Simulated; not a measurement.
input.yaml

```yaml
crystal:
  lattice:
    - [14.0, 0.0, 0.0]
    - [0.0, 14.4, 0.0]
    - [0.0, 0.0, 14.8]
  atoms:
    - { symbol: Ti, position: [0.5, 0.5, 0.5], spin: 4.0 }
  symmetry: { detect: false, time_reversal: true }
hamiltonian:
  xc: r2scan
  pseudopotentials:
    kind: paw
    paw:
      Ti: "pseudopotentials/Ti.paw"
basis:
  ecutwfc: 500
  fft_grid_basis: typed
kpoints:
  mp_grid: { grid: [1, 1, 1], shift: [0, 0, 0] }
magnetization:
  spin_polarized: true
scf:
  occupations: { method: fermi_dirac, width: 0.01 }
output:
  write_density: true
  write_potential: true
  elf: true
  volumetric_format: npy
```

Terminal output

```
Warning: where an SCF of this run starts from atoms to list the orders of its open shells, Ti (site 0, from 0) starts with 2.00 μB on its 3d shell, in the place of the 4.00 μB that the deck gives it: its open shells can hold no more by Hund's first rule. To start from spheres of the given moment, type scf.initial_density.shell_occupations: []
Engine: dft, aarch64-unknown-linux-gnu
Pseudopotentials: kind: paw
Pseudopotential: Ti, paw, valence charge 12, recommended cutoff 500 eV (meta_gga) 
Functional definition: r2SCAN
  parameter k0 = 0.174
  parameter k1 = 0.065
  parameter a1 = 4.9479
  exchange = r2scan_x(k0 = k0, k1 = k1, a1 = a1)
  correlation = r2scan_c
Crystal: 1 atoms, lattice volume = 2983.680 Å³
Basis set: ecut = 500 eV, 75747 PW (Γ), exchange–correlation on 432×432×432 points (64 copies of the dense FFT grid, shifted against one another)
Bands: 12, of which v1, the nominal top of the filled ones, is band 6 counted from 1 (5 counted from 0)
Symmetry: 1 space group operations
k-points: 1
Non-local potential: Ti, projectors of the file, l = 0: 3, l = 1: 2, l = 2: 3, l = 3: 1
PAW form: soft (Blöchl's): semilocal exchange-correlation on the pseudo side does not see the compensation charge
PAW frozen core: Ti, regenerated for the run's functional (the file was generated under x = pbe(κ = 0.804, μ = 0.2195149727645171), c = pbe(β = 0.06672455060314922))
PAW one-centre angular grid: Ti, 590 points (default); XC on 160 Gauss nodes
Initial density: superposition of atomic densities (neutral atoms: chi_scale 0, normalization atom)
Starting moments: Σ|m| = 4 μB on 1 of 1 site
Initial wavefunctions: pseudopotential atomic-orbital guess
Functional: x = r2scan, c = r2scan; τ floored in thin density (d = 2e-4 eV/Å³)
iter 1 solved again at ethr=1.72e-3 eV; its pass at ethr=3.10e-3 eV (dr2=2.07e-1 eV) is discarded
SCF iter   1: F=—  HF=-2498.162956 eV  |F-HF|=—  |Δ(HF+E_count)|=         —  Δρ=2.58e-3 (↑2.58e-3 ↓9.08e-4)  dr2=2.28e-1  dr2_τ=5.70e-3  dr2_m=6.81e-2  M=2.605 μB ∫|m|=2.608 μB  β_m=0.99  ethr=1.72e-3  ⟨swp⟩=2.0  Hψ=209  notcnv=0
Mixer restart at iter 1: flushing history
SCF iter   2: F=—  HF=-2499.963916 eV  |F-HF|=—  |Δ(HF+E_count)|=         —  Δρ=6.13e-3 (↑6.13e-3 ↓8.27e-4)  dr2=2.39e-1  dr2_τ=2.08e-2  dr2_m=2.72e-1  M=2.219 μB ∫|m|=2.273 μB  β_m=1.00  ethr=1.72e-3  ⟨swp⟩=3.0  Hψ=46  notcnv=0
spin=Collinear: Resta preconditioning applied to the charge; magnetization (m = ρ↑ − ρ↓) channel mixes plain (no charge-response kernel on spin).
SCF iter   3: F=—  HF=-2499.317713 eV  |F-HF|=—  |Δ(HF+E_count)|=   6.46e-1  Δρ=8.45e-4 (↑8.45e-4 ↓2.23e-4)  dr2=2.07e-2  dr2_τ=4.68e-4  dr2_m=5.76e-3  M=2.256 μB ∫|m|=2.321 μB  β_m=1.00  ethr=4.17e-4  ⟨swp⟩=4.0  Hψ=64  notcnv=0
...
this state was not tested for a lower state beside it, because the mixer in use, unlike msr1, does not test its closes by its own steps (another_mixer; see scf.mixing.algorithm and scf.lower_state_search)
SCF converged after 28 iterations
Magnetization: 2.0000 μB (7.0000 up, 5.0000 down)
Absolute magnetization: 2.5557 μB (∫|ρ↑−ρ↓|, with the PAW one-centre terms)
Spin contamination: 0.4857 ħ² per cell (⟨S²⟩ above its minimum at these occupations)
Per-site moments (μB) at R_I (Å): [(2.0000987111314807, 5.775)]
Free energy (F): -2499.432844 eV
Harris-Foulkes:  -2499.432844 eV  (|F-HF|=2.60e-7)
Internal energy: -2499.432844 eV  (E = F + TS)
E sigma→0 (E₀):  -2499.432844 eV
Fermi energy:    -3.408256 eV
--- Per-component energies (eV) ---
  E_band       = -374.579379
  E_kinetic    = 266.676964
  E_local      = -2502.509528  (includes V_loc(G=0)·N_el)
  E_nonlocal   = 14.608839
  E_hartree    = 1073.417283
  E_xc         = -87.309037
  E_vxc        = -125.723258  (∫ρ·V_xc dr)
  E_paw        = -1059.891328  (= ΣΔE_a)
  E_vpaw       = -184.388519  (= ΣTr[D̂ρ^β])
  E_aug_tail   = 0.000094  (compensation charges beyond the density's cutoff)
  E_vtau       = 9.916518  (kinetic-family band-sum trace: ∫τ·v_τ [+ j·A + Jᵃ·Aᵃ] dr)
  E_ewald      = -204.172675
  E_core_change = -0.253457  (= ΣΔE_core)
  E_smearing   = -0.000000  (= −TS)
  E_closure    = 0.000000  (closes the sum)
  Σ components = -2499.432844   (vs F -2499.432844, Δ=0.00e0)
--- Band table (eV) ---
  k-point 0 ↑: bands = ["-64.0263", "-39.3522", "-39.3289", "-39.3289", "-4.7267", "-4.7266", "-4.4805", "-2.8858", "-2.8257", "-2.8257", "-1.2465", "-1.2459"]
  k-point 0 ↓: bands = ["-62.2618", "-37.6932", "-37.3619", "-37.3618", "-3.9306", "-2.2733", "-2.0775", "-2.0774", "-1.3190", "-1.1081", "-1.1078", "-0.6709"]
Error: SIGTERM received: cancelled ahead of the end of the searches for a lower state and the checks behind the self-consistent cycle: the result that stood is reported, with what was made of it, and may lie above the state on which the run would have ended. A resume of goes on from the state saved last, or from a result that was left at `state.next`, and makes the searches and checks that nothing else bars: give the resume the same folder of runs
Name the folder of runs with --runs-dir
```

The calculation hadn't finished when its time ran out.

The run behind this was stopped at its time limit after 17 min of wall time on 4 threads of Arm Neoverse V1, with a peak memory of 5.8 GiB. Launch command: `dft run input.yaml --threads 4 --pin off --max-ram 10240MiB --backend cpu --events-out ev --progress --plain --runs-dir out`. The host was shared with other jobs. The program was a development build.
